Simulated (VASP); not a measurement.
# Settings for AsH₃: nudged elastic band

AsH₃, molecule in box, 4 atoms in the cell. PBE, nudged elastic band; PAW potentials As, H (PBE set). VASP 6.6.1.

Wanted: barrier within 0.02 eV.

Path: AsH3 inversion.

The series start from Moving images: 3; Force threshold EDIFFG (eV/Å): -0.05; Optimiser of the band: quasi-Newton, POTIM 0.3; Spring constant SPRING: -5; First guess of the path: IDPP. Each series keeps the choices made before it, and each single choice may use up half of a tolerance. Times cover all steps of a run.

## Moving images

| Moving images | Barrier (eV) |
|---|---|
| 1 | 1.803 |
| 3 | 1.803 |
| 5 | 1.803 |
| 7 (reference) | 1.803 |

Chosen: 1, the loosest value from which every tighter one stays within half of the tolerance.

## Force threshold EDIFFG (eV/Å)

| Force threshold EDIFFG (eV/Å) | Barrier (eV) | Time (s) |
|---|---|---|
| -0.3 | 1.807 | 48 |
| -0.1 | 1.803 | 56 |
| -0.05 | 1.803 | 55 |
| -0.02 (reference) | 1.803 | 54 |

Chosen: -0.3.

## Optimiser of the band

| Optimiser of the band | Barrier (eV) | Time (s) |
|---|---|---|
| quasi-Newton, POTIM 0.3 | 1.807 | 48 |
| quasi-Newton, POTIM 0.5 | 1.803 | 50 |
| quasi-Newton, POTIM 0.3, 2 steps kept | 1.807 | 50 |
| velocity quench, POTIM 0.1 | 1.803 | 51 |
| damped dynamics, POTIM 0.2, SMASS 0.8 | 1.807 | 48 |
| damped dynamics, POTIM 0.1, SMASS 2 (steepest descent) | 1.808 | 54 |

Chosen: quasi-Newton, POTIM 0.3; no other choice that stays within half of the tolerance saves 30 % of the time.

## Spring constant SPRING

| Spring constant SPRING | Barrier (eV) | Time (s) |
|---|---|---|
| -5 | 1.807 | 48 |
| -1 | 1.807 | 50 |
| -15 | 1.807 | 49 |
| 0 | 1.807 | 52 |

Chosen: -5.

## First guess of the path

| First guess of the path | Barrier (eV) | Time (s) |
|---|---|---|
| IDPP | 1.807 | 48 |
| linear | 1.807 | 48 |
| linear, without the guessed midpoint | 1.803 | 50 |

Chosen: IDPP.

## All choices together

| Input | Barrier (eV) |
|---|---|
| conjugate gradient (naive) | 1.803 |
| chosen settings | 1.807 |
| reference settings throughout | 1.803 |

The tolerance is met.

## The input

INCAR.step1:
```
SYSTEM = AsH3
PREC = Normal
ENCUT = 250
EDIFF = 1E-6
ISMEAR = 0
SIGMA = 0.01
ISYM = 0
LREAL = .False.
LASPH = .True.
NELM = 100
ALGO = Normal
LWAVE = .False.
LCHARG = .False.
IBRION = 2
NSW = 100
ISIF = 2
EDIFFG = -0.02
POTIM = 0.5
```

INCAR.step3, as INCAR.step1 but for:
```
- IBRION = 2
- ISIF = 2
- EDIFFG = -0.02
- POTIM = 0.5
+ IBRION = 1
+ POTIM = 0.3
+ EDIFFG = -0.3
+ SPRING = -5
+ IMAGES = 1
```

KPOINTS:
```
k-points
0
Gamma
  1 1 1
```

00/POSCAR:
```
AsH3
1.0
    9.0000000000      0.0000000000      0.0000000000
    0.0000000000      9.5000000000      0.0000000000
    0.0000000000      0.0000000000      9.0000000000
As H
1 3
Direct
    0.4581443301      0.5000000002      0.5730432601
    0.5992530675      0.5000000000      0.4756535364
    0.3875763014      0.6157814193      0.4756515993
    0.3875763011      0.3842185805      0.4756516043
```

01/POSCAR:
```
AsH3
1.0
    9.0000000000      0.0000000000      0.0000000000
    0.0000000000      9.5000000000      0.0000000000
    0.0000000000      0.0000000000      9.0000000000
As H
1 3
Direct
    0.4581375000      0.5000000000      0.5000000000
    0.6255875000      0.5000000000      0.5000000000
    0.3744125000      0.6373835352      0.5000000000
    0.3744125000      0.3626164648      0.5000000000
```

02/POSCAR:
```
AsH3
1.0
    9.0000000000      0.0000000000      0.0000000000
    0.0000000000      9.5000000000      0.0000000000
    0.0000000000      0.0000000000      9.0000000000
As H
1 3
Direct
    0.4581443320      0.5000000000      0.4269567547
    0.5992530622      0.5000000000      0.5243464546
    0.3875763028      0.6157814144      0.5243483927
    0.3875763030      0.3842185856      0.5243483980
```

POSCAR.step1:
```
AsH3
1.0
    9.0000000000      0.0000000000      0.0000000000
    0.0000000000      9.5000000000      0.0000000000
    0.0000000000      0.0000000000      9.0000000000
As H
1 3
Direct
    0.4581375000      0.5000000000      0.5716593143
    0.5987469208      0.5000000000      0.4761135619
    0.3878327896      0.6153623130      0.4761135619
    0.3878327896      0.3846376870      0.4761135619
```

POSCAR.step2:
```
AsH3
1.0
    9.0000000000      0.0000000000      0.0000000000
    0.0000000000      9.5000000000      0.0000000000
    0.0000000000      0.0000000000      9.0000000000
As H
1 3
Direct
    0.4581375000      0.5000000000      0.4283406857
    0.5987469208      0.5000000000      0.5238864381
    0.3878327896      0.6153623130      0.5238864381
    0.3878327896      0.3846376870      0.5238864381
```

Commands (each step's output is kept before the next begins):
```
cat potpaw_PBE.64/As/POTCAR potpaw_PBE.64/H/POTCAR > POTCAR
cp INCAR.step1 INCAR
cp POSCAR.step1 POSCAR
mpirun -np 2 vasp_gam > vasp.out
cp POSCAR.step2 POSCAR
mpirun -np 2 vasp_gam > vasp.out
# 00 and 02 hold the relaxed ends; the images between are interpolated (pair-distance (IDPP), through a guessed midpoint)
cp INCAR.step3 INCAR
mpirun -np 1 vasp_gam > vasp.out
```

The naive input happens to agree within the tolerance here, in 60 s.

Limits: a single image in the middle can't show two humps with a dip between them, and says nothing of the springs.

The chosen input took VASP 6.6.1 48 s on 2 cores (AMD EPYC 7R43 (Zen 3)), a shared host.
